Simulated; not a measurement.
Al3Cu2: from a guess to a relaxed structure

All numbers below come from an electronic-structure code, DFT PBE, scalar-relativistic, plane waves, PAW. Cutoff 420 eV, Gaussian smearing, Γ-centred meshes. Cell and atoms relax first on a coarse mesh, the cell is then made exact in the group found at 0.06 to 0.08 Å, and last on a converged mesh; the steps can't lower the symmetry of their start. No spin polarisation.

The guess for Al3Cu2 was proposed by analogy with related compounds (R-3m, No. 166). Its size is a guess.

```
Al Cu
1.0
     1.34500    0.77654   11.00000
    -1.34500    0.77654   11.00000
     0.00000   -1.55307   11.00000
Al Cu
3 2
Cartesian
  0.0000 0.0000 6.6000
  0.0000 0.0000 26.4000
  0.0000 0.0000 0.0000
  0.0000 0.0000 19.8000
  0.0000 0.0000 13.2000
```

Energies over the elements count from the elements' standard structures at the same level, with no fitted energy shifts.

Task: Where does the relaxation end?

Result: The symmetry stays R-3m (No. 166). The volume per atom grows by 4.3 %, from 13.8 to 14.4 Å³. The shortest distance goes from 2.69 Å (Al–Al and Cu–Cu) to 2.58 Å (Al–Cu). The ratio c/a of the conventional cell changes by a factor of 0.89. Conventional cell: a = 2.838 Å, c = 30.931 Å. Around Al on a site of symmetry 3m lie 3 Cu at 2.58 Å and 9 Al at 2.81–2.84 Å; Al on a site of symmetry -3m is surrounded by 6 Cu at 2.60 Å and 6 Al at 2.84 Å; Cu has 6 Al at 2.58–2.60 Å and 6 Cu at 2.84 Å.

```cif
data_structure
_symmetry_space_group_name_H-M 'R-3m:H'
_symmetry_Int_Tables_number 166
_cell_length_a 2.8375
_cell_length_b 2.8375
_cell_length_c 30.9306
_cell_angle_alpha 90.000
_cell_angle_beta 90.000
_cell_angle_gamma 120.000
_cell_volume 215.67
loop_
_atom_site_label
_atom_site_type_symbol
_atom_site_symmetry_multiplicity
_atom_site_Wyckoff_symbol
_atom_site_fract_x
_atom_site_fract_y
_atom_site_fract_z
_atom_site_occupancy
Al1 Al 6 c 0.33333 0.66667 0.87024 1
Al2 Al 3 a 0.00000 0.00000 0.00000 1
Cu1 Cu 6 c 0.66667 0.33333 0.93462 1
```

Task: Give its energy and gap.

Result:

* Energy over the elements: −0.10 eV/atom
* Gap on the 12×12×12 mesh of the 5-atom cell: 0 eV (a metal)

The last run used Gaussian smearing of 0.10 eV. Symmetry constrained the relaxation, so the result can be a saddle point. Another cell of the same search, in P-3m1, lies 61 meV/atom lower, so this cell isn't the stable form at this level.

Time and hardware: 4 of the runs behind this (PBE cell relaxation; inputs of 5 atoms) took 19 s to 2 min of wall time each, on one thread of AMD EPYC 7R43 (Zen 3). Launch command: `dft run input.yaml --threads 1 --pin off --max-ram 2560MiB --backend cpu --events-out ev --progress --plain --runs-dir out`. The hosts were shared, and the program was a development build.
